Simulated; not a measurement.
# Structure optimisation: bismuth, fcc

Computed with DFT, RPBE, plane waves (420 eV) with PAW, scalar-relativistic. The PAW files were generated under PBE, with cores re-solved for the functional.

k-point mesh 11×11×11, Fermi-Dirac smearing 0.1 eV, no spin polarisation. Cell and atoms relax.

Starting structure:

```
Bi
1.0
     0.00000    2.51588    2.51588
     2.51588    0.00000    2.51588
     2.51588    2.51588    0.00000
Bi
1
Direct
  0.00000 0.00000 0.00000
```

**Question.** The pressure at the start is 1.4 GPa. By how much does the volume change?

**Answer.** From 31.85 to 32.77 Å³ per atom, 2.9 %. The final cell has a = 5.080 Å.

**Question.** How much energy does the relaxation gain?

**Answer.** 3.9 meV per atom.

The RPBE relaxation behind this took 2.5 s (wall time) on 2 threads of Intel Xeon Platinum 8488C (Sapphire Rapids). The host was shared with other jobs. The program was a development build.
